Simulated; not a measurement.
## Calculated with an electronic-structure code: TlNi2S2, settings compared

The command:

```bash
dft run input.yaml --threads 1 --pin off --max-ram 2560MiB --backend cpu --events-out ev --progress --plain --runs-dir out
```

The input file (plane waves):

```yaml
crystal:
  lattice:
    - [0.0, 3.726346, 0.0]
    - [3.726346, 0.0, 0.0]
    - [1.863173, 1.863173, -6.452625]
  atoms:
    - { symbol: S, position: [0.3474, 0.3474, 0.3052] }
    - { symbol: S, position: [0.6526, 0.6526, 0.6948] }
    - { symbol: Tl, position: [0.0, 0.0, 0.0] }
    - { symbol: Ni, position: [0.75, 0.25, 0.5] }
    - { symbol: Ni, position: [0.25, 0.75, 0.5] }
  symmetry: { tolerance: 0.0003 }
kpoints:
  mp_grid: { grid: [5, 5, 5], shift: [0, 0, 0] }
magnetization:
  spin_polarized: false
scf:
  occupations: { method: cold, width: 0.084 }
hamiltonian:
  pseudopotentials: { kind: paw }
  xc: pbe
basis:
  ecutwfc: 420
output:
  forces: true
  stress: true
  eigenvalues: true
  write_density: true
  write_potential: true
  elf: true
  volumetric_format: npy
```

Origin of the cell: a known structure type with other elements, at an estimated volume, so it need not be a known compound.

Output of this run (shortened):

```
SCF iter   1: F=—  HF=-24929.334987 eV  Δρ=2.74e-3  dr2=4.16e-3
SCF iter   2: F=—  HF=-24929.335003 eV  S|Δr|=    0.00e0  Δρ=1.21e-3  dr2=9.04e-4  defer=1
SCF iter   3: F=—  HF=-24929.335178 eV  S|Δr|=    0.00e0  Δρ=5.42e-4  dr2=2.41e-4  defer=1
SCF iter   4: F=—  HF=-24929.335209 eV  S|Δr|=    0.00e0  Δρ=1.39e-4  dr2=2.33e-5  defer=1
SCF iter   5: F=—  HF=-24929.335133 eV  S|Δr|=    0.00e0  Δρ=6.16e-5  dr2=4.90e-6  defer=1
SCF iter   6: F=—  HF=-24929.335133 eV  S|Δr|=    0.00e0  Δρ=2.55e-5  dr2=6.25e-7  defer=1
SCF iter   7: F=-24929.335133 eV  HF=-24929.335133 eV  S|Δr|=    0.00e0  Δρ=4.51e-6  dr2=1.63e-8
SCF 1 converged in 7 iterations: F = -24929.335133 eV  dr2 = 1.63e-8
SCF converged after 7 iterations
Stability not checked: this state was not tested for a lower state beside it, because cold or Methfessel-Paxton smearing, or corrected tetrahedra, fill the levels in a way that the test cannot read (fill_not_monotonic; […]
Free energy (F): -24929.335133 eV
Harris-Foulkes:  -24929.335133 eV  (|F-HF|=1.03e-8)
Internal energy: -24929.325760 eV  (E = F + TS)
E sigma→0 (E₀):  -24929.332009 eV
Entropy (-TS):   -0.009373 eV (-1.875 meV/atom)
Fermi energy:    10.924849 eV
--- Per-component energies (eV) ---
  E_band       = -780.905159
  E_kinetic    = 1114.330709
  E_local      = -12335.912054  (includes V_loc(G=0)·N_el)
  E_nonlocal   = 1655.919022
  E_hartree    = 5332.693904
  E_xc         = -594.883167
  E_vxc        = -536.047032  (∫ρ·V_xc dr)
  E_paw        = -14630.377429  (= ΣΔE_a)
  E_vpaw       = -1344.590283  (= ΣTr[D̂ρ^β])
  E_aug_tail   = 0.000983  (compensation charges beyond the density's cutoff)
  E_ewald      = -5471.097728
  E_smearing   = -0.009373  (= −TS)
  Σ components = -24929.335133   (vs F -24929.335133, Δ=0.00e0)
--- Forces (eV/Å), atoms counted from 1 ---
  atom   1  S      0.000000     0.000000    -0.101454
  atom   2  S      0.000000     0.000000     0.101454
  atom   3  Tl    -0.000000     0.000000     0.000000
  atom   4  Ni     0.000000     0.000000     0.000000
  atom   5  Ni     0.000000     0.000000     0.000000
  max |Σ_I F_I| component: 0.0 eV/Å
--- Stress (GPa, compression-positive) ---
        1.758029       0.000000       0.000000
        0.000000       1.758029       0.000000
        0.000000       0.000000       1.377562
  P = ⅓ Tr σ = 1.6312 GPa (16.312 kbar)
```

The same input was run again with these changes:

1. `scf.algorithm` default → density_mixing
2. `hamiltonian.xc` pbe → revpbe; `hamiltonian.hubbard` default → { sites: [{ species: Ni, l: d, u_eff: 2.0 }], double_counting: fll }
3. `basis.ecutwfc` 420 → "700 eV"
4. `magnetization` { spin_polarized: false } → { spin_polarized: true, spin_orbit: true }; `hamiltonian.pseudopotentials` { kind: paw } → { kind: nc }; `scf.max_iter` default → 50; typed moments: none

```json
{"run": "base", "end": "converged", "SCF iterations": "7", "P (GPa)": "1.63", "max force component (eV/Å)": "0.101", "moment (μB)": "–", "ΔE(σ→0) (meV/atom)": "0"}
{"run": "1", "end": "converged", "SCF iterations": "7", "P (GPa)": "1.63", "max force component (eV/Å)": "0.101", "moment (μB)": "–", "ΔE(σ→0) (meV/atom)": "0.00"}
{"run": "2", "end": "converged", "SCF iterations": "11", "P (GPa)": "3.58", "max force component (eV/Å)": "0.035", "moment (μB)": "–", "ΔE(σ→0) (meV/atom)": "–"}
{"run": "3", "end": "converged", "SCF iterations": "7", "P (GPa)": "1.63", "max force component (eV/Å)": "0.102", "moment (μB)": "–", "ΔE(σ→0) (meV/atom)": "-1.69"}
{"run": "4", "end": "input refused", "SCF iterations": "0", "P (GPa)": "–", "max force component (eV/Å)": "–", "moment (μB)": "–", "ΔE(σ→0) (meV/atom)": "–"}
```

Energies are compared only where functional, datasets, charge and starting cell are the same.

Caveats of the base run: no spin polarisation, so a magnetic state may lie lower; no spin-orbit coupling, though heavy elements are present; the k mesh is coarse if the cell is a metal.

Run 2: forces of this functional can be a tenth off on datasets made under PBE.

The base run took 3.1 s on 1 thread of AMD EPYC 7R13 Processor (Zen 3), with other jobs on the host, peak memory 0.42 GiB, from the program's own first density.
